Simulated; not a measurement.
**Energy ranking of Be2SeO4 structures**

All numbers below come from an electronic-structure code, DFT PBE, scalar-relativistic, plane waves, PAW. All cells share a 420 eV cutoff and Γ-centred k meshes spaced at most about 0.3 Å⁻¹ (2π included). No spin polarisation.

Formation energies are uncorrected and refer to the elements' standard structures at the same level (O₂ as a molecule).

These are static total energies at zero pressure. The comparison covers the computed candidates alone. Weakly bound directions are ill-defined at this level, which has no dispersion term (Pmn2_1), and this can change margins and order among such cells. Kohn–Sham gaps at this level usually fall short of measured ones. The reference form of Se is held partly by dispersion forces, which this level lacks.

Invented guesses were relaxed alike, and ends that match in structure were merged. ΔE counts from the first row. Coordination counts O atoms around Be and Se (those within 1.25 times the shortest such distance or 1.15 times the sum of covalent radii, 1.27 where that leaves under three; a plus sign parts nearer from farther groups; a slash parts the counts of unlike sites). The ends were matched against large subsets of the Crystallography Open Database and the Materials Project, so a missing match doesn't prove that a structure is unreported.

```tsv
#	reached from	type and space group	atoms	Å³/atom	coordination	ΔE (meV/atom)	gap on mesh (eV)	in databases
1	a relaxed cell, shaken at random and relaxed again	P1 (No. 1)	7	12.2	Be 3/4, Se 3	0	3.50	no match
2	a cell proposed by chemical analogy	Pmn2_1 (No. 31)	14	11.9	Be 1+3, Se 3	37	2.79	no match
3	a relaxed cell, shaken at random and relaxed again	P1 (No. 1)	7	10.3	Be 3+1/4, Se 2+1	74	2.25	no match
4	Ti2CrTe4 type (Cm)	Cm (No. 8)	7	10.1	Be 2+2/4, Se 1+2+2	81	1.96	no match
5	Ti2VS4 type (C2/m)	C2/m (No. 12)	7	9.7	Be 4, Se 6	90	1.92	no match
6	CdGa2Se4 type (I-4)	I-4 (No. 82)	7	10.3	Be 4, Se 4	171	0.65	no match
```

The lowest: Space group P1 (No. 1), triclinic, a = 2.972 Å, b = 4.432 Å, c = 6.668 Å, α = 96.3°, β = 100.2°, γ = 93.3°. Around Be on its first site lie 3 O at 1.58–1.62 Å; Be on its second site has 4 O at 1.59–1.73 Å; Se has 3 O at 1.76–1.78 Å; O on its first site has 2 Be at 1.73 Å and 1 Se at 1.78 Å; O on its second site has 3 Be at 1.59–1.62 Å; 2 more sites not described. Its energy over the elements is −1.685 eV/atom. It lies below the elements, which doesn't yet make it stable against other compounds or structures. An observed structure of this formula, if there is one, may be missing.

```cif
data_structure
_symmetry_space_group_name_H-M 'P1'
_symmetry_Int_Tables_number 1
_cell_length_a 2.9720
_cell_length_b 4.4316
_cell_length_c 6.6680
_cell_angle_alpha 96.342
_cell_angle_beta 100.158
_cell_angle_gamma 93.323
_cell_volume 85.65
loop_
_atom_site_label
_atom_site_type_symbol
_atom_site_symmetry_multiplicity
_atom_site_Wyckoff_symbol
_atom_site_fract_x
_atom_site_fract_y
_atom_site_fract_z
_atom_site_occupancy
Be1 Be 1 a 0.29502 0.60912 0.65941 1
Be2 Be 1 a 0.64823 0.48620 0.32171 1
Se1 Se 1 a 0.14675 0.91566 0.07520 1
O1 O 1 a 0.12046 0.60759 0.22416 1
O2 O 1 a 0.75563 0.56709 0.56461 1
O3 O 1 a 0.43021 0.70147 0.89970 1
O4 O 1 a 0.60369 0.11288 0.25522 1
```

The second: Space group Pmn2_1 (No. 31), orthorhombic, a = 5.704 Å, b = 6.362 Å, c = 4.574 Å. Be is surrounded by 1 O at 1.50 Å and 3 O at 1.74–1.79 Å; around Se lie 3 O at 1.74–1.76 Å; around O on a site of symmetry 1 lie 2 Be at 1.74 Å and 1 Se at 1.74 Å; O on a site of symmetry m has 1 Se at 1.76 Å and 2 Be at 1.79 Å; 1 more site not described. Counting O atoms around Be and Se, the first has Be 3/4, Se 3 and the second has Be 1+3, Se 3. Cells relaxed within their symmetry can be saddle points. Some structure types and database cells were kept out of the candidates from the start, so a known form may be missing.
